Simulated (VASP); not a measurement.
## CaBi2 under changes of volume

One of the cells (37.378 Å³/atom); the others are scaled copies at fixed shape and fractional positions:

```
Ca Bi
1.0
    -2.95154    2.95154    3.21795
     2.95154   -2.95154    3.21795
     2.95154    2.95154   -3.21795
Ca Bi
1 2
Direct
  0.00000 0.00000 0.00000
  0.75000 0.25000 0.50000
  0.25000 0.75000 0.50000
```

The cell was built by a generator and needn't be a form met in nature.

| Property | Result |
| --- | --- |
| Program | VASP 6.6.1 |
| Functional | PBE |
| Potentials or basis | VASP PAW PBE potentials, release 64 (Ca_sv, Bi_d) |
| Cutoff | 520 eV |
| k mesh | 7 × 7 × 7 |
| Occupations | fermi-dirac, width 0.05 eV |
| Spin | no spin polarisation |

| volume (Å³/atom) | energy over the lowest point (meV/atom) | pressure (GPa) |
| --- | --- | --- |
| 34.446 | ? | ? |
| 35.179 | 6.54 | 1.5 |
| 35.912 | 1.08 | 0.8 |
| 37.378 | 0.00 | -0.6 |
| 38.111 | 3.72 | -1.1 |
| 38.844 | 9.92 | -1.7 |

Problem. What does the run at 34.446 Å³/atom give?

Solution. Energy over the lowest point 15.79 meV/atom; pressure 2.4 GPa.

Worked out: A Birch-Murnaghan fit of order 3 (a polynomial in V^(-2/3)) to the other rows has its minimum at 36.76 Å³/atom with B0 = V·E''(V) = 33 GPa and B' = 4.3 at fixed shape and positions, which overstates the stiffness. It gives 15.77 meV/atom at 34.446 Å³/atom, against the run's 15.79, and -dE/dV = 2.5 GPa, against 2.4.

Energies are extrapolated to zero smearing.

Time and hardware: 6 timed runs behind this (PBE equation of state; inputs of 3 atoms) needed 68 s to 1.9 min of wall time each (median 75 s), on one MPI rank of Intel Xeon 6975P-C (Granite Rapids). Launch command: `mpirun -np 1 vasp_std > vasp.out`. The hosts were shared with other jobs.
